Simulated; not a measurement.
**ThSO (PbFCl type): other levels of theory at one geometry**

The task here is to estimate one member of a computed series from the others.

Method: DFT at several levels, plane waves, PAW.

**Starting point**

Symmetry: P4/nmm, No. 129, tetragonal system. Conventional cell: a = 3.978 Å, b = 3.978 Å, c = 6.784 Å, α = 90.00°, β = 90.00°, γ = 90.00°. Th (site symmetry 4mm) has 4 O at 2.41 Å and 5 S at 2.97 to 3.02 Å as nearest neighbours. O (site symmetry -4m2) is surrounded by 4 Th at 2.41 Å. Around S (site symmetry 4mm) lie 5 Th at 2.97 to 3.02 Å.

Coordinates:

```xyz
6
Lattice="3.9784 0.0000 0.0000 0.0000 3.9784 0.0000 0.0000 0.0000 6.7844" Properties=species:S:1:pos:R:3 pbc="T T T"
Th    1.9892    0.0000    1.3562
Th    0.0000    1.9892    5.4283
O     0.0000    0.0000    0.0000
O     1.9892    1.9892    0.0000
S     1.9892    0.0000    4.3281
S     0.0000    1.9892    2.4564
```

An earlier run at PBE left this cell at 17.897 Å³/atom and 0.01 GPa (6×6×4 mesh), mesh gap 1.12 eV.

Levels to run: PBE+SOC; r²SCAN; PBEsol; LDA; HSE06. Hardware: 4 threads of Arm Neoverse V2, shared host.

The first run:

input.yaml

```yaml
crystal:
  lattice:
    - [3.9784291378, 0.0, 0.0]
    - [0.0, 3.9784291378, 0.0]
    - [0.0, 0.0, 6.7844376168]
  atoms:
    - { symbol: Th, position: [0.5, 0.0, 0.199891784] }
    - { symbol: Th, position: [0.0, 0.5, 0.800108216] }
    - { symbol: O, position: [0.0, 0.0, 0.0] }
    - { symbol: O, position: [0.5, 0.5, 0.0] }
    - { symbol: S, position: [0.5, 0.0, 0.6379386661] }
    - { symbol: S, position: [0.0, 0.5, 0.3620613339] }
basis:
  ecutwfc: 420
  ecutrho_ratio: 4
kpoints:
  mp_grid: { grid: [6, 6, 4] }
hamiltonian:
  xc: pbe
scf:
  occupations: { method: gaussian, width: 0.05 }
output:
  forces: true
  stress: true
  eigenvalues: true
  populations: true
  hubbard: { sites: [{ species: Th, l: f }] }
  dos: { projected: true, de: 0.02 }
  write_density: true
  write_potential: true
  elf: true
  volumetric_format: npy
magnetization:
  noncollinear: true
  spin_orbit: true
```

Launch:

```console
$ dft run input.yaml --threads 4 --pin off --max-ram 8192MiB --backend cpu --events-out ev --progress --plain --runs-dir out
```

Among the steps run: PBE+SOC; r²SCAN; PBEsol; LDA; HSE06.

One of the session's tables, all rows but one given; the rest of the session is left out.

| level | gap on the mesh (eV) | pressure (GPa) |
| --- | --- | --- |
| PBE | 1.12 | 0.0 |
| LDA | 0.98 | -7.7 |
| PBEsol | 1.00 | -5.0 |
| PBE+SOC | 1.01 | -0.2 |
| r²SCAN | ? | ? |
| HSE06 | 2.04 | -2.6 |

Q: Estimate the row for r²SCAN from the others.

As computed: gap on the mesh (eV): 1.54; pressure (GPa): -0.5. In the column «gap on the mesh (eV)» it lies between PBE (1.12) and HSE06 (2.04).

The pressure runs from -7.7 GPa (LDA) to 0.0 GPa (PBE); a negative pressure means that level wants a smaller cell, a positive one a larger cell. The gap is widest with HSE06 (2.04 eV) and narrowest with LDA (0.98 eV). Total energies of different levels have different zeros and can't be compared.

Caveats from the session: Warnings in the runs' records: stress scf threshold loose, stress exchange threshold loose.

Wall time of the runs with 6 atoms in the input: LDA single point, 2.5 s; PBEsol single point, 2.6 s; r2SCAN single point, 5.8 s; PBE single point, 16 s; PBE single point with spin-orbit coupling, 20 s; HSE06 single point, 41 s. They ran on 4 threads of Arm Neoverse V2. The times give a sense of scale, and aren't a controlled comparison. The machines were shared, so the times are rough. The program was a development build.
